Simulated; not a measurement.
## Trial structures of NdP3: starts and ends

Computed with an electronic-structure code, DFT PBE, scalar-relativistic, plane waves, PAW, and for the lanthanide a 4f-in-core norm-conserving potential. All cells share a 660 eV cutoff and Γ-centred k meshes spaced at most about 0.3 Å⁻¹ (about 0.25 or finer for metals, 2π included). No spin polarisation in the final relaxations.

Each guess was relaxed in cell and atoms at zero pressure, within the symmetry of its start. Temperature and zero-point effects are left out. Coordination counts P atoms around Nd (those within 1.25 times the shortest such distance or 1.15 times the sum of covalent radii, 1.27 where that leaves under three; a plus sign parts nearer from farther groups).

```csv
guess,made from,start group,V start (Å³/atom),end group,V end (Å³/atom),coordination at the end,gap on mesh (eV),E over the lowest end (meV/atom)
1,random cell,Pm-3m,27.3,Pm-3m (ReO3),41.9,Nd 6,0,1350
2,random cell,P6/mmm,23.5,P6/mmm,21.2,Nd 6,0,510
3,random cell,Im-3m,23.8,Im-3m,22.8,Nd 6,0,162
4,LaCd3 type,Fm-3m,21.5,?,?,?,?,?
5,PmB3 type,P6_3/mmc,29.5,P6_3/mmc (Ni3Sn (D0_19)),19.2,Nd 6+6,0,25
6,EuBi3 type,Pm-3m,22.4,Pm-3m (Cu3Au (L1_2)),19.0,Nd 12,0,0
```

Guess 4 as it starts:

```yaml
crystal:
  lattice:
    - [0.00000, 3.50608, 3.50608]
    - [3.50608, 0.00000, 3.50608]
    - [3.50608, 3.50608, 0.00000]
  atoms:
    - { symbol: Nd, position: [0.00000, 0.00000, 0.00000] }
    - { symbol: P, position: [0.25000, 0.25000, 0.25000] }
    - { symbol: P, position: [0.75000, 0.75000, 0.75000] }
    - { symbol: P, position: [0.50000, 0.50000, 0.50000] }
```

Problem. Predict the end of this guess and its energy over the lowest end.

Solution. It ends in the BiF3 (D0_3) type, space group Fm-3m (No. 225), with a = 6.820 Å, 19.8 Å³/atom and no gap. It lies 0.30 eV/atom over the lowest end, above guess 3 and below guess 2. Counting P atoms around Nd, this end has Nd 8+6 and the lowest (guess 6) has Nd 12.

Space group Fm-3m (No. 225). a = 6.820 Å, b = 6.820 Å, c = 6.820 Å, α = 90.00°, β = 90.00°, γ = 90.00°
```
atom  site  symmetry       x       y       z
  Nd    4a      m-3m  0.0000  0.0000  0.0000
   P    8c      -43m  0.2500  0.7500  0.7500
   P    4b      m-3m  0.5000  0.0000  0.0000
```

Energies over the elements count from the elements' standard structures at the same level, with no fitted energy shifts. The references include black phosphorus.

Problem. Is the lowest end bound against the elements?

Solution. Yes: its formation energy is −0.32 eV/atom. It lies below the elements, which doesn't yet make it stable against other compounds or structures.

The reference form of P is held partly by dispersion forces, which this level lacks. Cells relaxed within their symmetry can be saddle points. A lower structure may well exist outside this small set. Some structure types and database cells were kept out of the candidates from the start, so a known form may be missing.

The lanthanide is trivalent by construction, without f bands, f moments or other valences. The reference runs of the other elements, and any phases without the lanthanide, used 420 eV, which shifts energies against them by under 10 meV/atom. The lanthanide's reference is the lowest of its hcp, dhcp and fcc cells.

Run times: 6 of the runs behind this (PBE cell relaxation; inputs of 4 to 8 atoms) took 42 s to 2.9 min of wall time each (median 59 s), on one thread of Arm Neoverse V1. Launch command: `dft run input.yaml --threads 1 --pin off --max-ram 2560MiB --backend cpu --events-out ev --progress --plain --runs-dir out`. The hosts were shared, so the times are rough. The program was a development build.
